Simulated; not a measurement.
Energy ranking of Be3H2 structures

Method: DFT PBE, scalar-relativistic, plane waves, PAW. All cells share a 420 eV cutoff and Γ-centred k meshes spaced at most about 0.3 Å⁻¹ (about 0.25 or finer for metals, 2π included). No spin polarisation.

Energies over the elements count from the elements' standard structures at the same level (H₂ as a molecule), with no fitted energy shifts.

These are static total energies at zero pressure. The comparison covers the computed candidates alone. No dispersion correction is applied, so the spacing and binding between layers, chains or molecules are poorly described (R-3m, P-3m1, Fmmm, P321), and this can change margins and order among such cells. With hydrogen, zero-point motion can shift formation energies by some tens of meV/atom.

Invented guesses were relaxed alike, and ends that match in structure were merged. ΔE counts from the first row. Coordination counts H atoms around Be (those within 1.25 times the shortest such distance or 1.15 times the sum of covalent radii; a plus sign parts nearer from farther groups; the shortest distance is added where it is long for a bond; a slash parts the counts of unlike sites). The ends were matched against large subsets of the Crystallography Open Database and the Materials Project, so a missing match doesn't prove that a structure is unreported.

```csv
#,reached from,type and space group,atoms,Å³/atom,coordination,ΔE (meV/atom),gap on mesh (eV),in databases
1,tetradymite type (R-3m),R-3m (No. 166),5,9.0,Be 3+3 from 3.6 Å/6,0,0.00,no match
2,ordered vacancies on the anion sites of caesium chloride,P-3m1 (No. 164),5,6.8,Be 3/6 from 3.0 Å,11,0.00,no match
3,random cell with space group Fmmm,Fmmm (No. 69),5,10.6,Be 2/4 from 2.1 Å,59,0.00,no match
4,Zr3Ga2 type (P4/mbm),P4/mbm (No. 127),10,6.4,Be 2/4,70,0.00,no match
5,Pr2O3 type (P321),P321 (No. 150),5,8.6,Be 2,246,0.00,no match
```

The lowest: Space group R-3m (No. 166), trigonal, a = 2.234 Å, c = 31.206 Å. Be on a site of symmetry -3m is surrounded by 6 H at 1.57 Å; around Be on a site of symmetry 3m lie 9 Be at 2.23–2.27 Å; around H lie 3 Be at 1.57 Å. Its energy over the elements is +0.22 eV/atom. A positive value: parting into the elements would lower its energy. An observed structure of this formula, if there is one, may be missing.

Space group R-3m:H (No. 166). a = 2.234 Å, b = 2.234 Å, c = 31.206 Å, α = 90.00°, β = 90.00°, γ = 120.00°
| atom | site | symmetry | x | y | z |
| --- | --- | --- | --- | --- | --- |
| Be | 3a | -3m | 0.0000 | 0.0000 | 0.0000 |
| Be | 6c | 3m | 0.3333 | 0.6667 | 0.8633 |
| H | 6c | 3m | 0.6667 | 0.3333 | 0.6954 |

The second: Space group P-3m1 (No. 164), trigonal, a = 2.295 Å, c = 7.414 Å. Be on a site of symmetry -3m is surrounded by 12 Be at 2.28–2.30 Å; Be on a site of symmetry 3m has 3 H at 1.60 Å and 9 Be at 2.28–2.30 Å; H has 3 Be at 1.60 Å. Counting H atoms around Be, the first has Be 3+3 from 3.6 Å/6 and the second has Be 3/6 from 3.0 Å. Cells relaxed within their symmetry can be saddle points.

```
CELL_PARAMETERS angstrom
2.29512 0.00000 0.00000
-1.14756 1.98763 0.00000
0.00000 0.00000 7.41417
ATOMIC_POSITIONS crystal
Be 0.00000 0.00000 0.00000
Be 0.66667 0.33333 0.24993
Be 0.33333 0.66667 0.75007
H 0.66667 0.33333 0.62961
H 0.33333 0.66667 0.37039
```

Some types were kept out of the candidates beforehand, so the set may lack a known form.
